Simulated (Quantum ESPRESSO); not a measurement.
Input of a Quantum ESPRESSO 7.5 run:

Contents of pw.in:

```
&CONTROL
  calculation = 'scf'
  prefix = 'pwscf'
  outdir = './tmp'
  pseudo_dir = './pseudo'
  tprnfor = .true.
  tstress = .true.
  disk_io = 'nowf'
/
&SYSTEM
  ibrav = 0
  nat = 8
  ntyp = 2
  ecutwfc = 106
  nbnd = 18
  input_dft = 'beef-vdw'
  occupations = 'smearing'
  smearing = 'mp'
  degauss = 0.01469973
/
&ELECTRONS
  conv_thr = 1.6d-09
  electron_maxstep = 120
  mixing_beta = 0.5
/
ATOMIC_SPECIES
Be     9.0122 Be.upf
H      1.0080 H.upf
CELL_PARAMETERS bohr
   5.2160782119   -5.7955008961    0.0000000000
   5.2160782119    5.7955008961    0.0000000000
   0.0000000000    0.0000000000    5.7589016443
ATOMIC_POSITIONS bohr
Be     8.0823473024    0.0000000000    2.8794508222
Be     2.3498091213    0.0000000000    2.8794508222
Be     2.6080391059   -2.8977504481    0.0000000000
Be     5.2160782119    0.0000000000    0.0000000000
Be     2.6080391059    2.8977504481    0.0000000000
H      5.2160782119    2.5400265166    2.8794508222
H      5.2160782119   -2.5400265166    2.8794508222
H      0.0000000000    0.0000000000    0.0000000000
K_POINTS automatic
7 7 9 0 0 0
```

Potentials or basis: PseudoDojo 0.4 SR PBE stringent.

Run with:

```sh
$ OMP_NUM_THREADS=1 pw.x -in pw.in > pw.out
```

**Question.** Estimate the pressure.

**Answer.** 4.6 GPa.

**Question.** Predict the band gap on the k mesh.

**Answer.** None (metal or under the smearing width).

**Question.** Predict the largest force.

**Answer.** 0.586 eV/Å.

Forces on the atoms (eV/Å):
```
Be   0.586  0.000  0.000
Be  -0.586  0.000  0.000
Be   0.000  0.000  0.000
Be   0.000  0.000  0.000
Be   0.000  0.000  0.000
H    0.000 -0.267  0.000
H    0.000  0.267  0.000
H    0.000  0.000  0.000
```

Caveat: the potentials were made for another functional, which shifts forces and pressure.

The BEEF-vdW single point behind this (8 atoms in its input) took 95 s (wall time) on one thread of AMD EPYC 9R45 (Zen 5). The host was shared with other jobs, which can slow a run.
